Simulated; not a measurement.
Runs of the program on TaN. Symmetry: P4_2/mmc, No. 131, tetragonal system. The conventional cell has a = 3.663 Å, b = 3.663 Å, c = 4.560 Å, α = 90.00°, β = 90.00°, γ = 90.00°. Ta (site symmetry mmm) has 4 N at 2.16 Å as nearest neighbours. N (site symmetry -4m2) has 4 Ta at 2.16 Å and 2 N at 2.28 Å as nearest neighbours. The cell comes from a database or a generator and needn't be the stable form of this composition.

| task | level | cutoff (eV) | points for each segment of the path | gap on the mesh (eV) | pressure (GPa) |
| --- | --- | --- | --- | --- | --- |
| band structure | HSE06 | 420 | 4 | none | (a) |
| band structure | LDA | 420 | 14 | none | -28.9 |
| band structure | PBEsol | 420 | 14 | none | (b) |
| band structure | r2SCAN | 500 | 14 | none | -23.0 |
| single point | PBE0 | 420 | - | none | -24.8 |
| single point | r2SCAN0 | 500 | - | none | -26.5 |

Alike in all rows: potentials or basis built-in PAW; no spin polarisation; cell as given; k mesh 4 × 4 × 4; smearing fermi-dirac 0.05 eV; the mesh is coarse, so values aren't converged.

Fill in the values left out.

(a) -24.7; (b) -25.1.

Caveats: all runs use coarse meshes; the PAW data sets come from PBE, with cores solved anew for the run's functional, which leaves a small shift of forces and pressure; spin-orbit coupling is left out, which moves the levels of the heavy elements (some runs); the thresholds are loose for stress (some runs); the pressure on the cell as given is tens of GPa (some runs).

A k mesh can miss the band edges, and the runs leave out spin-orbit coupling on Ta.

A gap of «none» marks a metal or a gap under the smearing width.

Wall time of the runs with 4 atoms in the input: PBEsol band structure, 2.7 s; LDA band structure, 4.2 s; r2SCAN band structure, 6.1 s; PBE0 single point, 26 s; r2SCAN0 single point, 29 s; HSE06 band structure, 2 min. They ran on 2 threads of Arm Neoverse V2. Launch command: `dft run input.yaml --threads 2 --pin off --max-ram 5632MiB --backend cpu --events-out ev --progress --plain --runs-dir out`. Each time covers all that its run computed. The hosts were shared with other jobs. The program was a development build.
